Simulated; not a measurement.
## K2SeCl6: reading a single point

```
CELL_PARAMETERS angstrom
0.00000 4.96425 4.96425
4.96425 0.00000 4.96425
4.96425 4.96425 0.00000
ATOMIC_POSITIONS crystal
K 0.25000 0.25000 0.25000
K 0.75000 0.75000 0.75000
Se 0.00000 0.00000 0.00000
Cl 0.75500 0.24500 0.24500
Cl 0.24500 0.75500 0.24500
Cl 0.24500 0.75500 0.75500
Cl 0.75500 0.24500 0.75500
Cl 0.24500 0.24500 0.75500
Cl 0.75500 0.75500 0.24500
```

Single point with r2SCAN, no spin polarisation. Cutoff 500 eV, PAW datasets, 5×5×5 Γ-centred k mesh, fermi-dirac filling (width 0.1 eV).

Task: What does the stress say?

Result: The pressure is -0.7 GPa (compression positive), so with the atoms held at these fractions the cell would first shrink.

Task: Which orbitals make up the band edges?

Result: Within 0.7 eV of the edges, the states project mainly on Cl p (94 %) below the gap and on Se p (48 %) and Cl p (45 %) above it.

Task: Metal or insulator? Give the gap.

Result: The gap is 2.50 eV, indirect (the least direct gap found is 2.77 eV). A semilocal functional usually gives too small a gap.

Task: Where is the largest force?

Result: The largest is on Cl9 (and as large on other atoms): 0.22 eV/Å, components (0.00, 0.00, 0.22). It makes 0° with the line to a nearest neighbour, Se3 at 2.43 Å, pointing towards it.

Task: Describe some of the short contacts.

Result: Se–Cl at 2.43 Å: least valence density 0.53 e/Å³ and ELF 0.54 there. K–Cl at 3.51 Å: least valence density 0.04 e/Å³ and ELF 0.01 there, so no covalent bond. These are pseudo-fields; inside the PAW spheres they differ from the all-electron ones.

Origin: a known structure type with other elements, at an estimated volume, so it need not be a known compound.

The run behind this (9 atoms in its input) needed 80 s of wall time on one thread (processor not recorded). The program was a development build.
